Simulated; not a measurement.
**Tl₂CdGeSe₄, a known structure type with other elements, at an estimated volume**

```yaml
crystal:
  lattice:
    - [-4.00472, 4.00472, 3.38126]
    - [4.00472, -4.00472, 3.38126]
    - [4.00472, 4.00472, -3.38126]
  atoms:
    - { symbol: Tl, position: [0.50000, 0.00000, 0.50000] }
    - { symbol: Tl, position: [0.00000, 0.50000, 0.50000] }
    - { symbol: Cd, position: [0.50000, 0.50000, 0.00000] }
    - { symbol: Ge, position: [0.00000, 0.00000, 0.00000] }
    - { symbol: Se, position: [0.94972, 0.94972, 0.34988] }
    - { symbol: Se, position: [0.05028, 0.40016, 0.00000] }
    - { symbol: Se, position: [0.59984, 0.59984, 0.65012] }
    - { symbol: Se, position: [0.40016, 0.05028, 0.00000] }
```

The numbers come from plane-wave PAW DFT: r2SCAN, no spin polarisation, 500 eV, 5×5×5 Γ-centred k points, fermi-dirac occupations (width 0.1 eV). Nothing was relaxed.

**Contacts.** Ge–Se at 2.50 Å: least valence density 0.49 e/Å³ and ELF 0.66 there, a shared, covalent-like contact. Cd–Se at 2.72 Å: least valence density 0.33 e/Å³ and ELF 0.27 there. Tl–Se at 3.33 Å: least valence density 0.12 e/Å³ and ELF 0.13 there, a closed-shell (ionic or weak) contact. Both are smooth PAW fields, read partly inside the augmentation spheres.
**Charges.** Bader charges in e: Tl +0.57, Cd +0.81, Ge +0.89, Se -0.71. In the mean Ge gives up most and Se takes most.
**Formation energy.** -0.50 eV an atom against the elements' usual phases (free molecules for gases, crystals otherwise, with no correction for O₂ or N₂), so it is bound against them; other compounds may still compete. Relaxing would lower it.
**Band edges.** Within 0.7 eV of the edges, the states project mainly on Se p (72 %) and Tl s (23 %) below the gap and on Se p (55 %) and Ge s (23 %) above it.
**Stress.** The pressure is -1.5 GPa (compression positive), so with the atoms held at these fractions the cell would first shrink; the forces are large, so a full relaxation may end otherwise.
**Forces.** The largest is on Se5 (and as large on other atoms): 1.05 eV/Å, components (-0.68, -0.68, 0.43). It makes 13° with the line to a nearest neighbour, Ge4 at 2.50 Å, pointing towards it.
**Electronic structure.** The gap is 0.62 eV, indirect (the least direct gap found is 0.71 eV).

Origin: a known structure type with other elements, at an estimated volume, so it need not be a known compound. Caveats: no spin-orbit coupling, which can shift this gap by tenths of an eV.

Run time: the run behind this (8 atoms in its input) took 4.5 min (wall time) on one thread (processor not recorded). The program was a development build.
